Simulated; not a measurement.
# Calculated with an electronic-structure code: CeSeF, settings compared

Input:

```yaml
crystal:
  lattice:
    - [4.105158, 0.0, 0.0]
    - [0.0, 4.105158, 0.0]
    - [0.0, 0.0, 7.142707]
  atoms:
    - { symbol: Se, position: [0.25, 0.25, 0.6493] }
    - { symbol: Se, position: [0.75, 0.75, 0.3507] }
    - { symbol: Ce, position: [0.25, 0.25, 0.22921] }
    - { symbol: Ce, position: [0.75, 0.75, 0.77079] }
    - { symbol: F, position: [0.75, 0.25, 0.0] }
    - { symbol: F, position: [0.25, 0.75, 0.0] }
  symmetry: { tolerance: 0.0003 }
kpoints:
  mp_grid: { grid: [5, 5, 3], shift: [0, 0, 0] }
magnetization:
  spin_polarized: false
scf:
  occupations: { method: fermi_dirac, width: 0.0102 }
hamiltonian:
  pseudopotentials: { kind: paw }
  xc: pbe
basis:
  ecutwfc: 420
output:
  forces: true
  stress: true
  eigenvalues: true
```

Launch command:

```bash
dft run input.yaml --threads 1 --pin off --max-ram 2560MiB --backend cpu --events-out ev --progress --plain --runs-dir out
```

Origin of the cell: a known structure type with other elements, at an estimated volume, so it need not be a known compound.

Output of this run (shortened):

```
band count auto-derived: 54 (N_el = 70.0; filled up to band 35; 42 by the electrons, moments and atoms)
Pseudopotentials: kind: paw
Pseudopotential: Se, paw, valence charge 16, recommended cutoff 420 eV (normal), Se.paw
Pseudopotential: Ce, paw, valence charge 12, recommended cutoff 420 eV (normal), Ce.paw
Pseudopotential: F, paw, valence charge 7, recommended cutoff 420 eV (normal), F.paw
Functional definition: PBE
  exchange = pbe_x(kappa = kappa, mu = beta*pi^2/3)
  correlation = pbe_c(beta = beta)
Crystal: 6 atoms, lattice volume = 120.371 Å³
Basis set: ecut = 420 eV, 2359 PW (Γ), exchange–correlation on 60×60×96 points (8 copies of the dense FFT grid, shifted against one another)
Bands: 54, of which v1, the nominal top of the filled ones, is band 35 counted from 1 (34 counted from 0)
Symmetry: 16 space group operations
[… 8 lines left out …]
Initial density: superposition of atomic densities (neutral atoms: chi_scale 0, normalization atom), corrected by the library's trained network
Functional: x = pbe(κ = 0.804, μ = 0.219515), c = pbe(β = 0.066725)
SCF iter   1: F=—  HF=-25716.894204 eV  Δρ=7.90e-3  dr2=4.80e-2
SCF iter   2: F=—  HF=-25716.892767 eV  Δρ=5.31e-3  dr2=1.85e-2  defer=36
SCF iter   3: F=—  HF=-25716.901657 eV  Δρ=8.34e-3  dr2=3.99e-2  defer=36  recentre
SCF iter   4: F=—  HF=-25716.893194 eV  Δρ=2.20e-3  dr2=3.40e-3  defer=36
SCF iter   5: F=—  HF=-25716.892889 eV  Δρ=8.90e-4  dr2=7.75e-4  defer=36
SCF iter   6: F=—  HF=-25716.892765 eV  Δρ=1.92e-4  dr2=2.52e-4  defer=36
SCF iter   7: F=—  HF=-25716.892725 eV  Δρ=2.04e-4  dr2=5.63e-5  defer=36
SCF iter   8: F=—  HF=-25716.892940 eV  Δρ=8.34e-5  dr2=7.52e-6  defer=36
SCF iter   9: F=—  HF=-25716.892938 eV  Δρ=1.30e-5  dr2=4.13e-7  defer=36
SCF iter  10: F=-25716.892938 eV  HF=-25716.892938 eV  Δρ=7.86e-6  dr2=8.84e-8
SCF 1 converged in 10 iterations: F = -25716.892938 eV  dr2 = 8.84e-8
SCF converged after 10 iterations
Free energy (F): -25716.892938 eV
Harris-Foulkes:  -25716.892938 eV  (|F-HF|=2.79e-8)
Internal energy: -25716.877403 eV  (E = F + TS)
E sigma→0 (E₀):  -25716.885170 eV
Entropy (-TS):   -0.015535 eV (-2.589 meV/atom)
Fermi energy:    12.131623 eV
--- Per-component energies (eV) ---
  E_band       = -727.367724
  E_kinetic    = 1386.621059
  E_local      = -6383.925707  (includes V_loc(G=0)·N_el)
  E_nonlocal   = -1120.957491
  E_hartree    = 2954.838275
  E_xc         = -814.460283
  E_vxc        = -896.398739  (∫ρ·V_xc dr)
  E_paw        = -15182.341911  (= ΣΔE_a)
  E_vpaw       = 377.623120  (= ΣTr[D̂ρ^β])
  E_aug_tail   = 0.002918  (compensation charges beyond the density's cutoff)
  E_ewald      = -6556.654263
  E_smearing   = -0.015535  (= −TS)
  Σ components = -25716.892938   (vs F -25716.892938, Δ=0.00e0)
--- Forces (eV/Å), atoms counted from 1 ---
  atom   1  Se     0.000000     0.000000    -0.023789
  atom   2  Se    -0.000000     0.000000     0.023789
  atom   3  Ce    -0.000000     0.000000    -0.404088
  atom   4  Ce     0.000000     0.000000     0.404088
  atom   5  F      0.000000     0.000000    -0.000000
  atom   6  F     -0.000000     0.000000     0.000000
  max |Σ_I F_I| component: 0.00e0 eV/Å
--- Stress (GPa, compression-positive) ---
       -1.945130       0.000000      -0.000000
        0.000000      -1.945130      -0.000000
       -0.000000      -0.000000      -0.387214
  P = ⅓ Tr σ = -1.4258 GPa (-14.258 kbar)
```

The same input was run again with these changes:

1. `scf.mixing.preconditioner` default → kerker; `kpoints.mp_grid.shift` [0, 0, 0] → [0.5, 0.5, 0.5]; `accuracy` default → low
2. `scf.occupations.method` fermi_dirac → methfessel_paxton; `scf.occupations.width` 0.0102 → 0.3
3. `scf.mixing.algorithm` default → broyden; `scf.mixing.beta` default → 0.5; `kpoints.mp_grid.shift` [0, 0, 0] → [0.5, 0.5, 0.5]
4. `basis.ecutwfc` 420 → "36.7 Ry"

```tsv
run	end	SCF iterations	P (GPa)	max force component (eV/Å)	gap on mesh (eV)	moment (μB)	ΔE(σ→0) (meV/atom)
base	converged	10	-1.43	0.404	none	–	0
1	converged	11	-1.42	0.393	none	–	0.42
2	converged	15	-1.15	0.454	–	–	3.96
3	converged	11	-1.42	0.393	none	–	0.42
4	converged	10	-1.42	0.402	none	–	-1.67
```

Energies are compared only where functional, datasets, charge and starting cell are the same.

Not properties of the system: run 2 (too coarse or loose: `scf.occupations.width` = 0.3).

Caveats of the base run: f shells without a U or exact exchange are poorly placed; no spin polarisation, so a magnetic state may lie lower; no spin-orbit coupling, though heavy elements are present; the k mesh is coarse if the cell is a metal.

Run 2: wide smearing.

Time of the base run: 3.2 s of wall time on 1 CPU thread(s) of a shared host, from the program's own first density.
